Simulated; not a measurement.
**Which of these structures of P2W lies lowest?**

Method: DFT, PBE, all-electron LAPW, scalar-relativistic.

Each cell is taken as listed (from a database or a relaxation; residual pressures are under 0.6 GPa and forces under 0.08 eV/Å), on meshes of about 0.2 Å⁻¹ spacing; energies are extrapolated to zero smearing, with no zero-point or thermal terms. Other structures, the observed one among them, may be missing from this set and lie lower. No run is spin-polarised.

Spin–orbit coupling is left out, though it moves levels of the heavy atoms by tenths of an eV or more.

Problem. Order the structures by energy per atom, lowest first, and give the differences.
A.
```cif
data_structure
_symmetry_space_group_name_H-M 'Fm-3m'
_symmetry_Int_Tables_number 225
_cell_length_a 5.8622
_cell_length_b 5.8622
_cell_length_c 5.8622
_cell_angle_alpha 90.000
_cell_angle_beta 90.000
_cell_angle_gamma 90.000
_cell_volume 201.46
loop_
_atom_site_label
_atom_site_type_symbol
_atom_site_symmetry_multiplicity
_atom_site_Wyckoff_symbol
_atom_site_fract_x
_atom_site_fract_y
_atom_site_fract_z
_atom_site_occupancy
W1 W 4 a 0.00000 0.00000 0.00000 1
P1 P 8 c 0.25000 0.75000 0.75000 1
```
(fluorite type, relaxed by us; 12×12×12 mesh on the primitive cell, smearing 0.03 eV, P = 0.0 GPa)
B.
```
W P
1.0
     3.13562    0.00000    0.00000
    -1.56781    2.71552    0.00000
     0.00000    0.00000    5.23625
W P
1 2
Direct
  0.00000 0.00000 0.00000
  0.33333 0.66667 0.32072
  0.66667 0.33333 0.67928
```
(CdI2 type, relaxed by us; 12×12×7 mesh on the primitive cell, smearing 0.03 eV, P = 0.0 GPa)

Solution. B (0 meV/atom), A (455 meV/atom).

Of two timed runs behind this (inputs of 3 atoms), the shorter needed 40 s of wall time and the longer 55 s, on one thread (processor not recorded). Launch command of the longer: `dft run input.yaml --threads 1 --pin off --max-ram 3072MiB --backend cpu --events-out ev --progress --plain --runs-dir out`. The program was a development build.
